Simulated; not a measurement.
Trial structure of BaZrO2, not yet relaxed:

Space group P4/mmm (No. 123). a = 3.437 Å, b = 3.437 Å, c = 5.862 Å, α = 90.00°, β = 90.00°, γ = 90.00°
```csv
atom,site,symmetry,x,y,z
Ba,1d,4/mmm,0.5000,0.5000,0.5000
Zr,1c,4/mmm,0.5000,0.5000,0.0000
O,2g,4mm,0.0000,0.0000,0.1538
```

Computed with an electronic-structure code, DFT PBE, scalar-relativistic, plane waves, PAW. Plane waves to 420 eV, a k mesh through Γ of 6×6×4 on the computed 4-atom cell and Gaussian smearing (0.10 eV); no spin polarisation.

Energies over the elements count from the elements' standard structures at the same level (O₂ as a molecule), with no fitted energy shifts.

Question: Estimate its pressure, forces and energy as it stands.

Answer: The pressure is -2.0 GPa (the mean over three directions, positive in compression), the largest force is 7.01 eV/Å, and the energy is −0.82 eV/atom against the elements. The shortest distance is 1.80 Å.

Question: How much does it gain on relaxing, and where does it end?

Answer: Relaxing gains about 1.0 eV/atom (the start's value is from the coarse mesh, so the gain is rough) in 17 ionic steps and ends at −1.86 eV/atom on the finer mesh. The symmetry stays P4/mmm (No. 123). The volume per atom shrinks by 16.6 %, from 17.3 to 14.4 Å³. The shortest distance goes from 1.80 Å (O–O) to 2.48 Å (Zr–O). The ratio c/a of the conventional cell changes by a factor of 1.24. Conventional cell: a = 3.010 Å, c = 6.372 Å. Ba has 8 O at 2.86 Å, 4 Ba at 3.01 Å and 2 Zr at 3.19 Å; Zr has 8 O at 2.48 Å, 4 Zr at 3.01 Å and 2 Ba at 3.19 Å; O is surrounded by 4 Zr at 2.48 Å, 1 O at 2.55 Å, 4 Ba at 2.86 Å and 4 O at 3.01 Å.

The last run used a 16×16×8 mesh (in the run's order of axes) for its 4-atom cell and Gaussian smearing of 0.10 eV. The relaxation can't lower the symmetry of the start. Symmetry constrained the relaxation, so the result can be a saddle point. Another cell of BaZrO2 relaxed alike, in P4/mmm, lies 0.79 eV/atom lower, so this cell isn't the stable form at this level.

Wall time of the runs with 4 atoms in the input, where recorded: PBE single point (2 runs), 2.7 to 10 s each; PBE cell relaxation (3 runs), 28 s to 2.4 min each. They ran on one thread of Arm Neoverse V1. Launch command: `dft run input.yaml --threads 1 --pin off --max-ram 2560MiB --backend cpu --events-out ev --progress --plain --runs-dir out`. Each time covers all that its run computed. The hosts were shared, and the program was a development build.
